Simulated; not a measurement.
# Two runs on LuAg

The cell was built from the CsCl type and relaxed in the same program; it needn't be a known or the stable phase. The listed cell was then made from it by scaling, straining or moving an atom.

First run: DFT, PBE, all-electron LAPW, scalar-relativistic.

Command: `dft run input.yaml --threads 1 --pin off --max-ram 2048MiB --backend cpu --events-out ev --progress --plain --runs-dir out` The run took 90 s on 1 thread of Intel(R) Xeon(R) Processor @ 2.50GHz (Skylake/Cascade Lake), with other jobs on the host, peak memory 0.57 GiB.

```yaml
crystal:
  lattice:
    - [3.5905512507, 0.0, 0.0]
    - [0.0, 3.5905512507, 0.0]
    - [0.0, 0.0, 3.5905512507]
  atoms:
    - { symbol: Ag, position: [0.0, 0.0, 0.0] }
    - { symbol: Lu, position: [0.5, 0.5, 0.5] }
kpoints:
  mp_grid: { grid: [12, 12, 12] }
scf:
  occupations: { method: fermi_dirac, width: 0.08 }
hamiltonian:
  xc: pbe
  pseudopotentials: { kind: all_electron, lapw: { basis_error: 0.00025 } }
output:
  forces: true
  stress: true
  eigenvalues: true
```

Result: converged; pressure -1.40 GPa; no gap on the k mesh; 11 SCF iterations.

No spin–orbit coupling, which matters for the heavy atoms here.

The input is then changed:

```diff
@@ -5,6 +5,6 @@
     - [0.0, 0.0, 3.5905512507]
   atoms:
-    - { symbol: Ag, position: [0.0, 0.0, 0.0] }
-    - { symbol: Lu, position: [0.5, 0.5, 0.5] }
+    - { symbol: Ag, position: [0.0, 0.0, 0.0], spin: 0.2 }
+    - { symbol: Lu, position: [0.5, 0.5, 0.5], spin: 0.2 }
 kpoints:
   mp_grid: { grid: [12, 12, 12] }
@@ -14,7 +14,10 @@
   xc: pbe
   pseudopotentials: { kind: all_electron, lapw: { basis_error: 0.00025 } }
+  hubbard: { sites: [{ species: Ag, l: d, u_eff: 2.0 }], double_counting: fll }
 output:
   forces: true
   stress: true
   eigenvalues: true
+magnetization:
+  spin_polarized: true
```

**Question.** What does the second run give?

**Answer.** It converged; pressure -0.36 GPa; moment 0.00 μB; 17 SCF iterations.
